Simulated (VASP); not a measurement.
Set up this calculation in VASP 6.6.1, as the native input.

| Item | Value |
| --- | --- |
| Task | single point |
| Functional | BLYP |
| Potentials or basis | VASP PAW PBE potentials, release 64 (Ni) |
| Cutoff | 520 eV |
| k mesh | 16 × 16 × 5 |
| Occupations | fermi-dirac, width 0.1 eV |
| Spin | no spin polarisation |
| Dipole correction | no |
| Further INCAR settings | ALGO = Fast; EDIFF = 1e-07; NBANDS = 28 |

The structure of Ni lies in POSCAR:

```
Ni
1.0
    2.6222826724      0.0000000000      0.0000000000
   -1.3111413362      2.2709634102      0.0000000000
    0.0000000000      0.0000000000      8.5988328188
Ni
4
Direct
    0.0000000000      1.0000000000      0.0000000000
    0.0000000000      1.0000000000      0.5000000000
    0.3333333333      0.6666666667      0.2500000000
    0.6666666667      0.3333333333      0.7500000000
```

This isn't the form of Ni at room conditions, which is fcc.

These files were run (other wordings do the same):

INCAR

```
PREC     = Accurate       # precision mode
ENCUT    = 520            # plane-wave cutoff, eV
EDIFF    = 1E-7           # SCF threshold, eV
ISMEAR   = -1             # smearing method
SIGMA    = 0.1            # smearing width, eV
LREAL    = F              # projectors in reciprocal space
LASPH    = T              # aspherical terms in the spheres
NELM     = 60             # most SCF steps
ALGO     = Fast           # electronic algorithm
ISIF     = 2              # what is computed and relaxed
LWAVE    = F              # write WAVECAR
LCHARG   = F              # write CHGCAR
GGA      = B5             # functional
ALDAX    = 1.0          
AGGAX    = 1.0          
AGGAC    = 1.0          
ALDAC    = 0.0          
NBANDS   = 28             # bands
```

KPOINTS

```
regular mesh
0
Gamma
  16 16 5
```

Potentials or basis: VASP PAW PBE potentials, release 64 (Ni).

Run with:

```sh
$ cat potpaw_PBE.64/Ni/POTCAR > POTCAR
$ mpirun -np 1 vasp_std > vasp.out
```

Results of the run:

```
Pressure               : -14.1 GPa
Band gap on the k mesh : none (metal or under the smearing width)
```

Caveat: the PAW data sets were made with another functional, which shifts forces and pressure a little; the run has no spin polarisation.

It took 79 s on 1 thread of Intel(R) Xeon(R) 6975P-C (Granite Rapids) (shared host), peak memory 0.22 GiB.
